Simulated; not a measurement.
# Ti2CS2: the cost of one run

The runs shown are made with an electronic-structure code. PAW datasets, plane waves. The calculation is spin-unpolarised, and the structure need not be a phase that has been made.

**1. The structure to begin with**

The cell was relaxed beforehand with r2SCAN.

In-plane lattice: a = 3.207 Å, b = 3.207 Å, γ = 120.0°; thickness between the outer nuclei 5.47 Å. Around C lie 6 Ti at 2.22 Å; around Ti lie 3 C at 2.22 Å and 3 S at 2.39 Å; around S lie 3 Ti at 2.39 Å.

As a file:

```xyz
5
Lattice="3.2070 0.0000 0.0000 -1.6035 2.7773 0.0000 0.0000 0.0000 34.8320" Properties=species:S:1:pos:R:3 pbc="T T F"
C     0.0000    0.0000   10.0000
Ti    0.0000    1.8516   11.2175
Ti    1.6035    0.9258    8.7825
S     1.6035    0.9258   12.7349
S     0.0000    1.8516    7.2651
```
The sheet repeats along a and b alone.

**2. Band structure with PBE**

Contents of input.yaml:

```yaml
crystal:
  lattice:
    - [3.2069960127, 0.0, 0.0]
    - [-1.6034980063, 2.7773400169, 0.0]
    - [0.0, 0.0, 34.8319870578]
  atoms:
    - { symbol: C, position: [0.0, 0.0, 0.2870924356] }
    - { symbol: Ti, position: [0.3333333333, 0.6666666667, 0.3220473698] }
    - { symbol: Ti, position: [0.6666666667, 0.3333333333, 0.2521375014] }
    - { symbol: S, position: [0.6666666667, 0.3333333333, 0.3656082434] }
    - { symbol: S, position: [0.3333333333, 0.6666666667, 0.2085766278] }
  periodic: [true, true, false]
kpoints:
  mp_grid: { grid: [12, 12, 1] }
  band_path:
    path:
      - [0, 0, 0]
      - [0.5, 0, 0]
      - [0.3333333333333, 0.3333333333333, 0]
      - [0, 0, 0]
    npoints: 10
hamiltonian:
  xc: pbe
scf:
  occupations: { method: fermi_dirac, width: 0.02 }
  n_extra_bands: 5
output:
  forces: true
  stress: true
  eigenvalues: true
```

Command:

```sh
dft run input.yaml --threads 4 --pin off --max-ram 5529MiB --backend cpu --events-out ev --progress --plain --runs-dir out
```

Q: Estimate wall time and peak memory on 4 threads of Arm Neoverse V1, shared host.

About 5 s, with a peak of 0.69 GiB.
